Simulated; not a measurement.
# Σ3 (112) boundary in fcc Rh with S (substitutional): structure and resistance

Aim: the relaxed structure and the specific resistance of the Σ3 (112) boundary in fcc Rh with S (substitutional).

Calculated with an electronic-structure code; plane-wave DFT, PBE, PAW files; relaxation of a bicrystal slab with its lowest layers held; PAW set soft_1, in the first sound run; inputs show where later runs differ.

## 1. Starting point

The cell holds 24 atoms: 23 Rh and 1 S. Its edges and angles: a = 2.689 Å, b = 6.587 Å, c = 29.631 Å, α = 90.0°, β = 90.0°, γ = 90.0°. It derives from Rh. built on the (1 1 2) plane; 2 overlapping atoms removed and the grains opened by 0 Å. Vacuum lies along c.

## 2. Relaxing the bicrystal

The boundary is built by mirroring the lower grain in the boundary plane and removing any atoms that overlap; then the S is put in at the boundary. A thin bicrystal slab is relaxed first, with the lowest layers held and the upper grain free to shift and open.

Input file input.yaml:

```yaml
crystal:
  lattice:
    - [2.6891977995, 0.0, 0.0]
    - [0.0, 6.5871624263, 0.0]
    - [0.0, 0.0, 29.6313088808]
  atoms:
    - { symbol: Rh, position: [0.9999999998, 0.3333333334, 0.1687404367] }
    - { symbol: Rh, position: [0.4999999998, 0.0, 0.19493923] }
    - { symbol: Rh, position: [0.9999999999, 0.6666666667, 0.2211380233] }
    - { symbol: Rh, position: [0.4999999999, 0.3333333334, 0.2473368166] }
    - { symbol: Rh, position: [0.9999999999, 0.0, 0.2735356099] }
    - { symbol: Rh, position: [0.4999999999, 0.6666666667, 0.2997344032] }
    - { symbol: Rh, position: [0.9999999999, 0.3333333334, 0.3259331965] }
    - { symbol: Rh, position: [0.4999999999, 0.0, 0.3521319898] }
    - { symbol: Rh, position: [1.0, 0.6666666667, 0.3783307831] }
    - { symbol: Rh, position: [0.5, 0.3333333333, 0.4045295764] }
    - { symbol: S, position: [0.0, 0.0, 0.4307283697] }
    - { symbol: Rh, position: [1.0, 0.6666666667, 0.4831259563] }
    - { symbol: Rh, position: [0.4999999999, 0.0, 0.5093247496] }
    - { symbol: Rh, position: [0.9999999999, 0.3333333334, 0.5355235429] }
    - { symbol: Rh, position: [0.4999999999, 0.6666666667, 0.5617223362] }
    - { symbol: Rh, position: [0.9999999999, 0.0, 0.5879211295] }
    - { symbol: Rh, position: [0.4999999999, 0.3333333334, 0.6141199229] }
    - { symbol: Rh, position: [0.9999999999, 0.6666666667, 0.6403187162] }
    - { symbol: Rh, position: [0.4999999998, 0.0, 0.6665175095] }
    - { symbol: Rh, position: [0.9999999998, 0.3333333334, 0.6927163028] }
    - { symbol: Rh, position: [0.4999999998, 0.6666666667, 0.7189150961] }
    - { symbol: Rh, position: [0.9999999998, 1.0e-10, 0.7451138894] }
    - { symbol: Rh, position: [0.4999999998, 0.3333333334, 0.7713126827] }
    - { symbol: Rh, position: [0.9999999997, 0.6666666667, 0.797511476] }
kpoints:
  mp_grid: { grid: [9, 4, 1] }
hamiltonian:
  xc: pbe
  pseudopotentials: { kind: paw, paw: { folder: soft_1 } }
scf:
  occupations: { method: fermi_dirac, width: 0.1 }
relax:
  f_tol: 0.03
  max_steps: 80
  constraints: [{ sites: [0, 1, 2, 3] }]
```

Launch:

```bash
$ dft run input.yaml --threads 4 --pin off --max-ram 15360MiB --backend cpu --events-out ev --progress --plain --runs-dir out
```

Numbers of over 12 decimals in the logs are rounded to 6 here.

What it wrote:

```text
Engine: dft, x86_64-unknown-linux-gnu
Pseudopotentials: kind: paw
Pseudopotential: Rh, paw, valence charge 17, recommended cutoff 420 eV (normal), soft_1/Rh.paw
Pseudopotential: S, paw, valence charge 6, recommended cutoff 420 eV (normal), soft_1/S.paw
Functional definition: PBE
  parameter kappa = 0.804
  parameter beta = 0.066725
  exchange = pbe_x(kappa = kappa, mu = beta*pi^2/3)
  correlation = pbe_c(beta = beta)
Crystal: 24 atoms, lattice volume = 524.894 Å³
Basis set: ecut = 420 eV, 10321 PW (Γ), exchange–correlation on 36×90×400 points (8 copies of the dense FFT grid, shifted against one another)
Bands: 239, of which v1, the nominal top of the filled ones, is band 199 counted from 1 (198 counted from 0)
Symmetry: 2 space group operations
Space group: Pm (ITA 6), of the structure as read, at distance tolerance 8.1e-5 Å
k-points: 15 of 36 (time reversal used)
Non-local potential: Rh, projectors of the file, l = 0: 3, l = 1: 2, l = 2: 2, l = 3: 1
Non-local potential: S, projectors of the file, l = 0: 2, l = 1: 2, l = 2: 1
PAW form: soft (Blöchl's): semilocal exchange-correlation on the pseudo side does not see the compensation charge
PAW one-centre angular grid: Rh, 590 points (default); XC on 64 Gauss nodes
PAW one-centre angular grid: S, 110 points (default); XC on 64 Gauss nodes
Initial density: superposition of atomic densities (neutral atoms: chi_scale 0, normalization atom)
Initial wavefunctions: pseudopotential atomic-orbital guess
Functional: x = pbe(κ = 0.804, μ = 0.219515), c = pbe(β = 0.066725)
SCF iter   1: F=—  HF=-148172.492644 eV  |F-HF|=—  |Δ(HF+E_count)|=         —  Δρ=7.89e-2  dr2=4.16e1  ethr=3.10e-3  ⟨swp⟩=6.1  Hψ=13329  notcnv=0  defer=72
preconditioner: auto → LDOS  [metal: Δε(μ)=0.012 eV  Ē_g=5.821 eV  σ=0.100 eV  W_gap=0.03  n_scr=154 (ndim 8)  ℏωp=23.7 eV  f_vac=0.306  D(μ)=35.14/eV (n_scr^D=396)  β→1.0]
SCF iter   2: F=—  HF=-148178.312878 eV  |F-HF|=—  |Δ(HF+E_count)|=    5.82e0  Δρ=9.81e-2  dr2=5.34e1  ethr=3.10e-3  ⟨swp⟩=3.1  Hψ=9586  notcnv=0  defer=126
SCF iter   3: F=—  HF=-148162.898054 eV  |F-HF|=—  |Δ(HF+E_count)|=    1.54e1  Δρ=1.71e-2  dr2=1.36e0  ethr=3.10e-3  ⟨swp⟩=2.1  Hψ=7505  notcnv=0  defer=161
SCF iter   4: F=—  HF=-148162.502934 eV  |F-HF|=—  |Δ(HF+E_count)|=   3.95e-1  Δρ=3.26e-3  dr2=1.36e-1  ethr=3.43e-4  ⟨swp⟩=3.5  Hψ=8844  notcnv=0  defer=150
SCF iter   5: F=—  HF=-148162.486887 eV  |F-HF|=—  |Δ(HF+E_count)|=   1.60e-2  Δρ=1.27e-3  dr2=2.13e-2  ethr=3.42e-5  ⟨swp⟩=2.1  Hψ=5194  notcnv=0  defer=150
SCF iter   6: F=—  HF=-148162.484017 eV  |F-HF|=—  |Δ(HF+E_count)|=   2.87e-3  Δρ=4.87e-4  dr2=3.71e-3  ethr=5.37e-6  ⟨swp⟩=2.4  Hψ=6328  notcnv=0  defer=150
SCF iter   7: F=—  HF=-148162.483610 eV  |F-HF|=—  |Δ(HF+E_count)|=   4.07e-4  Δρ=2.00e-4  dr2=3.29e-4  ethr=9.34e-7  ⟨swp⟩=2.2  Hψ=4995  notcnv=0  defer=150
SCF iter   8: F=—  HF=-148162.483589 eV  |F-HF|=—  |Δ(HF+E_count)|=   2.05e-5  Δρ=7.23e-5  dr2=7.90e-5  ethr=8.29e-8  ⟨swp⟩=2.1  Hψ=5460  notcnv=0  defer=150
SCF iter   9: F=-148162.483591 eV  HF=-148162.483598 eV  |F-HF|=7.19e-6  |Δ(HF+E_count)|=   8.80e-6  Δρ=3.03e-5  dr2=9.46e-6  ethr=5.67e-9  ⟨swp⟩=4.4  Hψ=11108  notcnv=0
SCF 1 converged in 9 iterations: F = -148162.483591 eV  dr2 = 9.46e-6
  greatest PAW one-centre occupation: 1.000 electrons in one spin orbital (limit 2), on the Rh atom at site 14 (counted from 0), in its partial waves of l = 0
relax step   1: F+E_penalty+E_count = -148162.48359075 eV  Δ(F+E_penalty+E_count) = +0.000e0 eV  max|allowed force component| = 9.365e-1 eV/Å  Δτ_max = 0.0000 Å  (9 SCF iters, dr2 threshold 2.25e-5 eV, accepted)
Initial density: handed on by an earlier stage of this run
Initial wavefunctions: those handed on with the density
iter 1 solved again at ethr=1.52e-3 eV; its pass at ethr=3.10e-3 eV (dr2=6.02e0 eV) is discarded
SCF iter   1: F=—  HF=-148163.116338 eV  |F-HF|=—  |Δ(HF+E_count)|=         —  Δρ=1.28e-2  dr2=6.07e0  ethr=1.52e-3  ⟨swp⟩=1.0  Hψ=12817  notcnv=0  defer=142
preconditioner: auto → LDOS  [metal: Δε(μ)=0.008 eV  Ē_g=5.616 eV  σ=0.100 eV  W_gap=0.02  n_scr=154 (ndim 8)  ℏωp=23.7 eV  f_vac=0.309  D(μ)=38.67/eV (n_scr^D=430)  β→1.0]
SCF iter   2: F=—  HF=-148163.051105 eV  |F-HF|=—  |Δ(HF+E_count)|=   6.52e-2  Δρ=4.27e-3  dr2=1.24e-1  ethr=1.52e-3  ⟨swp⟩=2.0  Hψ=3624  notcnv=0  defer=142
SCF iter   3: F=—  HF=-148163.039050 eV  |F-HF|=—  |Δ(HF+E_count)|=   1.21e-2  Δρ=2.55e-3  dr2=6.31e-2  ethr=3.12e-5  ⟨swp⟩=2.7  Hψ=7161  notcnv=0  defer=143
SCF iter   4: F=—  HF=-148163.026674 eV  |F-HF|=—  |Δ(HF+E_count)|=   1.24e-2  Δρ=5.75e-4  dr2=4.62e-3  ethr=1.59e-5  ⟨swp⟩=2.3  Hψ=5729  notcnv=0  defer=143
SCF iter   5: F=—  HF=-148163.024203 eV  |F-HF|=—  |Δ(HF+E_count)|=   2.47e-3  Δρ=1.88e-4  dr2=5.33e-4  ethr=1.16e-6  ⟨swp⟩=2.7  Hψ=5812  notcnv=0  defer=143
SCF iter   6: F=—  HF=-148163.024214 eV  |F-HF|=—  |Δ(HF+E_count)|=   1.10e-5  Δρ=6.51e-5  dr2=6.05e-5  ethr=1.34e-7  ⟨swp⟩=1.8  Hψ=4494  notcnv=0  defer=143
SCF iter   7: F=-148163.024214 eV  HF=-148163.024217 eV  |F-HF|=2.98e-6  |Δ(HF+E_count)|=   3.33e-6  Δρ=1.87e-5  dr2=3.92e-6  ethr=1.38e-8  ⟨swp⟩=4.0  Hψ=9981  notcnv=0
SCF 2 converged in 7 iterations: F = -148163.024214 eV  dr2 = 3.92e-6
  greatest PAW one-centre occupation: 1.000 electrons in one spin orbital (limit 2), on the Rh atom at site 20 (counted from 0), in its partial waves of l = 0
relax step   2: F+E_penalty+E_count = -148163.02421395 eV  Δ(F+E_penalty+E_count) = -5.406e-1 eV  max|allowed force component| = 6.679e-1 eV/Å  Δτ_max = 0.1948 Å  (7 SCF iters, dr2 threshold 5.48e-5 eV, accepted)
iter 1 solved again at ethr=2.11e-3 eV; its pass at ethr=3.10e-3 eV (dr2=8.40e0 eV) is discarded
SCF iter   1: F=—  HF=-148163.510847 eV  |F-HF|=—  |Δ(HF+E_count)|=         —  Δρ=1.54e-2  dr2=8.40e0  ethr=2.11e-3  ⟨swp⟩=1.0  Hψ=13939  notcnv=0  defer=132
preconditioner: auto → LDOS  [metal: Δε(μ)=0.006 eV  Ē_g=5.638 eV  σ=0.100 eV  W_gap=0.01  n_scr=154 (ndim 8)  ℏωp=23.7 eV  f_vac=0.312  D(μ)=39.05/eV (n_scr^D=430)  β→1.0]
SCF iter   2: F=—  HF=-148163.409767 eV  |F-HF|=—  |Δ(HF+E_count)|=   1.01e-1  Δρ=4.89e-3  dr2=2.05e-1  ethr=2.11e-3  ⟨swp⟩=2.0  Hψ=3640  notcnv=0  defer=132
SCF iter   3: F=—  HF=-148163.393580 eV  |F-HF|=—  |Δ(HF+E_count)|=   1.62e-2  Δρ=2.85e-3  dr2=7.60e-2  ethr=5.16e-5  ⟨swp⟩=2.0  Hψ=6007  notcnv=0  defer=134
SCF iter   4: F=—  HF=-148163.381118 eV  |F-HF|=—  |Δ(HF+E_count)|=   1.25e-2  Δρ=8.57e-4  dr2=9.05e-3  ethr=1.91e-5  ⟨swp⟩=2.0  Hψ=5098  notcnv=0  defer=134
SCF iter   5: F=—  HF=-148163.378231 eV  |F-HF|=—  |Δ(HF+E_count)|=   2.89e-3  Δρ=1.69e-4  dr2=1.11e-3  ethr=2.28e-6  ⟨swp⟩=2.0  Hψ=5175  notcnv=0  defer=137
SCF iter   6: F=—  HF=-148163.378282 eV  |F-HF|=—  |Δ(HF+E_count)|=   5.09e-5  Δρ=6.79e-5  dr2=6.71e-5  ethr=2.80e-7  ⟨swp⟩=2.0  Hψ=4822  notcnv=0  defer=137
SCF iter   7: F=-148163.378279 eV  HF=-148163.378285 eV  |F-HF|=6.62e-6  |Δ(HF+E_count)|=   3.20e-6  Δρ=2.69e-5  dr2=8.23e-6  ethr=7.02e-9  ⟨swp⟩=4.0  Hψ=11182  notcnv=0
SCF 3 converged in 7 iterations: F = -148163.378279 eV  dr2 = 8.23e-6
relax step   3: F+E_penalty+E_count = -148163.37827883 eV  Δ(F+E_penalty+E_count) = -3.541e-1 eV  max|allowed force component| = 4.456e-1 eV/Å  Δτ_max = 0.1944 Å  (7 SCF iters, dr2 threshold 2.79e-5 eV, accepted)
[...]
relax step   4: F+E_penalty+E_count = -148163.63621243 eV  Δ(F+E_penalty+E_count) = -2.579e-1 eV  max|allowed force component| = 2.779e-1 eV/Å  Δτ_max = 0.1946 Å  (7 SCF iters, dr2 threshold 8.84e-5 eV, accepted)
[...]
relax step   5: F+E_penalty+E_count = -148163.82501409 eV  Δ(F+E_penalty+E_count) = -1.888e-1 eV  max|allowed force component| = 2.989e-1 eV/Å  Δτ_max = 0.1930 Å  (7 SCF iters, dr2 threshold 3.00e-5 eV, accepted)
[...]
relax step   6: F+E_penalty+E_count = -148163.88940649 eV  Δ(F+E_penalty+E_count) = -6.439e-2 eV  max|allowed force component| = 6.704e-2 eV/Å  Δτ_max = 0.1394 Å  (7 SCF iters, dr2 threshold 3.48e-5 eV, accepted)
[...]
relax step   7: F+E_penalty+E_count = -148163.89193278 eV  Δ(F+E_penalty+E_count) = -2.526e-3 eV  max|allowed force component| = 9.027e-2 eV/Å  Δτ_max = 0.0566 Å  (8 SCF iters, accepted)
SCF iter   1: F=—  HF=-148163.897769 eV  |F-HF|=—  |Δ(HF+E_count)|=         —  Δρ=1.65e-3  dr2=3.51e-2  ethr=2.53e-4  ⟨swp⟩=2.8  Hψ=6601  notcnv=0  defer=146
preconditioner: auto → LDOS  [metal: Δε(μ)=0.010 eV  Ē_g=5.811 eV  σ=0.100 eV  W_gap=0.02  n_scr=154 (ndim 8)  ℏωp=23.7 eV  f_vac=0.329  D(μ)=36.84/eV (n_scr^D=408)  β→1.0]
SCF iter   2: F=—  HF=-148163.896676 eV  |F-HF|=—  |Δ(HF+E_count)|=   1.09e-3  Δρ=6.62e-4  dr2=2.43e-3  ethr=8.84e-6  ⟨swp⟩=2.1  Hψ=5625  notcnv=0  defer=146
SCF iter   3: F=—  HF=-148163.896148 eV  |F-HF|=—  |Δ(HF+E_count)|=   5.28e-4  Δρ=3.55e-4  dr2=6.83e-4  ethr=6.11e-7  ⟨swp⟩=2.9  Hψ=7438  notcnv=0  defer=146
SCF iter   4: F=—  HF=-148163.895950 eV  |F-HF|=—  |Δ(HF+E_count)|=   1.98e-4  Δρ=7.85e-5  dr2=3.43e-5  ethr=1.72e-7  ⟨swp⟩=2.3  Hψ=5568  notcnv=0  defer=146
SCF iter   5: F=—  HF=-148163.894341 eV  |F-HF|=—  |Δ(HF+E_count)|=   1.61e-3  Δρ=1.98e-5  dr2=4.81e-6  ethr=8.63e-9  ⟨swp⟩=2.5  Hψ=6770  notcnv=0  defer=146
SCF iter   6: F=—  HF=-148163.894342 eV  |F-HF|=—  |Δ(HF+E_count)|=   5.51e-7  Δρ=7.16e-6  dr2=7.79e-7  ethr=1.21e-9  ⟨swp⟩=2.1  Hψ=5215  notcnv=0  defer=146
SCF iter   7: F=-148163.894342 eV  HF=-148163.894342 eV  |F-HF|=5.13e-8  |Δ(HF+E_count)|=   7.25e-8  Δρ=2.10e-6  dr2=5.93e-8  ethr=2.52e-11  ⟨swp⟩=3.7  Hψ=14616  notcnv=0
SCF 8 converged in 7 iterations: F = -148163.894342 eV  dr2 = 5.93e-8
relax step   8: F+E_penalty+E_count = -148163.89434198 eV  Δ(F+E_penalty+E_count) = -2.409e-3 eV  max|allowed force component| = 1.345e-2 eV/Å  Δτ_max = 0.0282 Å  (7 SCF iters, accepted)
SCF converged after 7 iterations
Free energy (F): -148163.894342 eV
Harris-Foulkes:  -148163.894342 eV  (|F-HF|=5.13e-8)
Internal energy: -148162.673274 eV  (E = F + TS)
E sigma→0 (E₀):  -148163.283808 eV
Entropy (-TS):   -1.221068 eV (-50.878 meV/atom)
Fermi energy:    12.014521 eV
--- Per-component energies (eV) ---
  E_band       = -5918.121599
  E_kinetic    = 12455.017920
  E_local      = -536811.307739  (includes V_loc(G=0)·N_el)
  E_nonlocal   = 6907.438693
  E_hartree    = 262042.174753
  E_xc         = -4720.569470
  E_vxc        = -5893.872946  (∫ρ·V_xc dr)
  E_paw        = -83488.926441  (= ΣΔE_a)
  E_vpaw       = -6659.814375  (= ΣTr[D̂ρ^β])
  E_aug_tail   = 0.002026  (compensation charges beyond the density's cutoff)
  E_ewald      = 195453.496982
  E_smearing   = -1.221068  (= −TS)
  E_closure    = -0.000000  (closes the sum)
  Σ components = -148163.894342   (vs F -148163.894342, Δ=0.00e0)
--- Forces (eV/Å), atoms counted from 1 ---
  atom   1  Rh     0.00000000    -0.19745786     0.66269163
  atom   2  Rh     0.00000000     0.12599643     0.09314790
  atom   3  Rh    -0.00000000     0.11196878    -0.57157635
  atom   4  Rh    -0.00000000    -0.06775928    -0.21285451
  atom   5  Rh    -0.00000000    -0.00168564    -0.00135448
  atom   6  Rh    -0.00000000     0.00157045     0.00408406
  atom   7  Rh    -0.00000000     0.00952258    -0.00293846
  atom   8  Rh     0.00000000    -0.01135144     0.01023723
  atom   9  Rh     0.00000000    -0.00423525     0.00135314
  atom  10  Rh    -0.00000000     0.00441267    -0.00717971
  atom  11  S     -0.00000000    -0.00819793     0.00913619
  atom  12  Rh     0.00000000     0.01345418    -0.00067244
  atom  13  Rh     0.00000000    -0.00478364     0.00951191
  atom  14  Rh    -0.00000000    -0.00551052     0.00255354
  atom  15  Rh     0.00000000     0.00747839    -0.00363821
  atom  16  Rh    -0.00000000    -0.00010059     0.00231219
  atom  17  Rh     0.00000000     0.00691996     0.00343477
  atom  18  Rh    -0.00000000     0.00657527    -0.00221624
  atom  19  Rh    -0.00000000     0.00426604     0.00047703
  atom  20  Rh     0.00000000     0.00226493     0.00026188
  atom  21  Rh    -0.00000000     0.00297312     0.00070822
  atom  22  Rh     0.00000000     0.00007642    -0.00103118
  atom  23  Rh    -0.00000000     0.00318755     0.00153421
  atom  24  Rh    -0.00000000     0.00039073     0.00196769
  max |Σ_I F_I| component: 5.00e-5 eV/Å
--- Relaxed structure (8 steps of the walk, 8 accepted, 0 SCFs on fresh bases) ---
  F+E_penalty+E_count = -148163.89434198 eV   max|allowed force component| = 1.345e-2 eV/Å
  atoms:
    - { symbol: Rh, position: [1.0, 0.333333, 0.168740] }
    - { symbol: Rh, position: [0.5, 0.0, 0.194939] }
    - { symbol: Rh, position: [1.0, 0.6666666667, 0.221138] }
    - { symbol: Rh, position: [0.5, 0.333333, 0.247337] }
    - { symbol: Rh, position: [1.0, -0.00269996, 0.273305] }
    - { symbol: Rh, position: [0.5, 0.664812, 0.299887] }
    - { symbol: Rh, position: [1.0, 0.332666, 0.325593] }
    - { symbol: Rh, position: [0.5, -0.000612542, 0.353961] }
    - { symbol: Rh, position: [1.0, 0.651753, 0.377812] }
    - { symbol: Rh, position: [0.5, 0.334758, 0.420269] }
    - { symbol: S, position: [-1.301295232575652e-17, 0.033509, 0.420091] }
    - { symbol: Rh, position: [1.0, 0.645741, 0.463102] }
    - { symbol: Rh, position: [0.5, -0.00792142, 0.486060] }
    - { symbol: Rh, position: [1.0, 0.325536, 0.514478] }
    - { symbol: Rh, position: [0.5, 0.658344, 0.540989] }
    - { symbol: Rh, position: [1.0, -0.00775612, 0.567625] }
    - { symbol: Rh, position: [0.5, 0.325170, 0.593398] }
    - { symbol: Rh, position: [1.0, 0.659279, 0.620716] }
    - { symbol: Rh, position: [0.5, -0.00883176, 0.647215] }
    - { symbol: Rh, position: [1.0, 0.322821, 0.671996] }
    - { symbol: Rh, position: [0.5, 0.659629, 0.698877] }
    - { symbol: Rh, position: [1.0, -0.00564529, 0.727462] }
    - { symbol: Rh, position: [0.5, 0.325676, 0.750298] }
    - { symbol: Rh, position: [1.0, 0.653249, 0.775119] }
```

The job ended after 4.1 min (4 threads of Intel Xeon Platinum 8375C at 2.90GHz (Ice Lake), shared host; peak memory 3.1 GiB; 16 min of CPU time).

This run has no spin polarisation although its electron count is odd.

The steps of the relaxation:

| step | energy less that of the first step (eV) | largest force component (eV/Å) |
| --- | --- | --- |
| 1 | 0.0000 | 0.9365 |
| 2 | -0.5406 | 0.6679 |
| 3 | -0.8947 | 0.4456 |
| 4 | -1.1526 | 0.2779 |
| 5 | -1.3414 | 0.2989 |
| 6 | -1.4058 | 0.0670 |
| 7 | -1.4083 | 0.0903 |
| 8 | -1.4108 | 0.0135 |

Forces are held to the 2 operations that the run works with; a distortion that breaks them can't arise in this run.

The atoms that moved most (Å):

| atom | dx | dy | dz | length |
| --- | --- | --- | --- | --- |
| Rh13 | 0.000 | -0.052 | -0.689 | 0.691 |
| Rh24 | 0.000 | -0.088 | -0.664 | 0.669 |
| Rh14 | 0.000 | -0.051 | -0.624 | 0.626 |
| Rh23 | 0.000 | -0.050 | -0.623 | 0.625 |
| Rh20 | 0.000 | -0.069 | -0.614 | 0.618 |
| Rh15 | 0.000 | -0.055 | -0.614 | 0.617 |
| Rh17 | 0.000 | -0.054 | -0.614 | 0.616 |
| Rh12 | 0.000 | -0.138 | -0.593 | 0.609 |

The relaxed structure:

```cif
data_structure
_symmetry_space_group_name_H-M 'P 1'
_symmetry_Int_Tables_number 1
_cell_length_a 2.6892
_cell_length_b 6.5872
_cell_length_c 29.6313
_cell_angle_alpha 90.000
_cell_angle_beta 90.000
_cell_angle_gamma 90.000
_cell_volume 524.89
loop_
_atom_site_label
_atom_site_type_symbol
_atom_site_fract_x
_atom_site_fract_y
_atom_site_fract_z
_atom_site_occupancy
Rh1 Rh 0.00000 0.33333 0.16874 1
Rh2 Rh 0.50000 0.00000 0.19494 1
Rh3 Rh 0.00000 0.66667 0.22114 1
Rh4 Rh 0.50000 0.33333 0.24734 1
Rh5 Rh 0.00000 0.99730 0.27331 1
Rh6 Rh 0.50000 0.66481 0.29989 1
Rh7 Rh 0.00000 0.33267 0.32559 1
Rh8 Rh 0.50000 0.99939 0.35396 1
Rh9 Rh 0.00000 0.65175 0.37781 1
Rh10 Rh 0.50000 0.33476 0.42027 1
S11 S 0.00000 0.03351 0.42009 1
Rh12 Rh 0.00000 0.64574 0.46310 1
Rh13 Rh 0.50000 0.99208 0.48606 1
Rh14 Rh 0.00000 0.32554 0.51448 1
Rh15 Rh 0.50000 0.65834 0.54099 1
Rh16 Rh 0.00000 0.99224 0.56763 1
Rh17 Rh 0.50000 0.32517 0.59340 1
Rh18 Rh 0.00000 0.65928 0.62072 1
Rh19 Rh 0.50000 0.99117 0.64721 1
Rh20 Rh 0.00000 0.32282 0.67200 1
Rh21 Rh 0.50000 0.65963 0.69888 1
Rh22 Rh 0.00000 0.99435 0.72746 1
Rh23 Rh 0.50000 0.32568 0.75030 1
Rh24 Rh 0.00000 0.65325 0.77512 1
```

This step gave:

| Quantity | Value |
| --- | --- |
| free energy | -148163.8943 eV |
| energy at zero smearing | -148163.2838 eV |
| Fermi energy | 12.01 eV |

The largest force component on a free atom ends at 0.013 eV/Å, under the tolerance of 0.03, after 8 steps.

(Continued in part 2 of 2.)

[Logs are printed without paths, hosts, clocks, repeated set-up lines and the standing remarks that a program may print on its own settings, such as how far it seeks lower states.]

[Hosts, paths, dates, database ids (printed as entryN), source tags and the programs' standing remarks are cut or masked in the printed files.]
